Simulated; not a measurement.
Theory: DFT PBE, scalar-relativistic, plane waves, PAW. Cutoff 420 eV, Γ-centred meshes of about 0.25 Å⁻¹ or finer for metals and 0.3 Å⁻¹ for insulators (2π included), Gaussian smearing. Collinear spin where magnetic atoms keep a moment.

These are static total energies at zero pressure.

Compare these two cells of Na₄AgS₃, each relaxed at this level.

A. (ferromagnetic moments up to 0.3 μB)

```
Na Ag S
1.0
     2.27882    1.31568    9.43152
    -2.27882    1.31568    9.43152
     0.00000   -2.63136    9.43152
Na Ag S
4 1 3
Direct
  0.13250 0.13250 0.13250
  0.60176 0.60176 0.60176
  0.86750 0.86750 0.86750
  0.39824 0.39824 0.39824
  0.00000 0.00000 0.00000
  0.71099 0.71099 0.71099
  0.28901 0.28901 0.28901
  0.50000 0.50000 0.50000
```

B. (no moments)

```
Na Ag S
1.0
     4.99239    0.00000    0.00000
     0.00000    4.99239    0.00000
     0.00000    0.00000    9.97148
Na Ag S
4 1 3
Direct
  0.50000 0.00000 0.16212
  0.00000 0.50000 0.83788
  0.00000 0.50000 0.16212
  0.50000 0.00000 0.83788
  0.50000 0.50000 0.50000
  0.50000 0.50000 0.73084
  0.50000 0.50000 0.26916
  0.00000 0.00000 0.00000
```

Problem. Which would you expect to be lower, and how large is the difference?

Solution. B is lower, by 41 meV/atom. A has space group R-3m (No. 166), 21.2 Å³/atom and no gap on its mesh; B has space group P4/mmm (No. 123), 31.1 Å³/atom and no gap. Counting S atoms around Ag and Na (those within 1.25 times the shortest such distance or 1.15 times the sum of covalent radii; a plus sign parts nearer from farther groups; a slash parts the counts of unlike sites), A has Na 3/5, Ag 6 and B has Na 2+2, Ag 2. Their magnetic states differ too. The lower one is the more open, so pressure narrows the difference. In A, Na on its first site has 3 S at 2.80 Å, 6 Na at 3.25–3.27 Å, 3 S at 3.63 Å and 1 Ag at 3.75 Å; Ag is surrounded by 6 S at 2.91 Å, 6 Na at 3.21 Å and 2 Na at 3.75 Å; around S on a site of symmetry 3m lie 3 Na at 2.70 Å, 3 Ag at 2.91 Å and 1 Na at 3.09 Å; 2 more sites not described. In B, Na has 2 S at 2.71 Å, 2 S at 2.97 Å, 1 Na at 3.23 Å and 4 Na at 3.53 Å; around Ag lie 2 S at 2.30 Å; S on a site of symmetry 4mm is surrounded by 1 Ag at 2.30 Å and 4 Na at 2.71 Å; 1 more site not described. Both come from trial cells of a structure search.

In P4/mmm an odd number of electrons in the primitive cell allows no gap without spin; a larger cell or a magnetic state could open one. A magnetic state wasn't ruled out in cells without spin, among them P4/mmm. Another magnetic order may lie lower. With atoms moved at random, B came back. A had no clear such test and can be a saddle point.

Wall time of the runs, where recorded: PBE single point (2 runs, 8 atoms), 1.7 to 1.8 min each on one thread; PBE phonon run, 13 min on 3 threads; PBE cell relaxation (2 runs, 8 atoms), 13 to 26 min each on one thread. They ran on Arm Neoverse N1. Launch command of the longest: `dft run input.yaml --threads 1 --pin off --max-ram 2560MiB --backend cpu --events-out ev --progress --plain --runs-dir out`. This isn't a like-for-like benchmark. The hosts were shared, so the times are rough. The program was a development build.
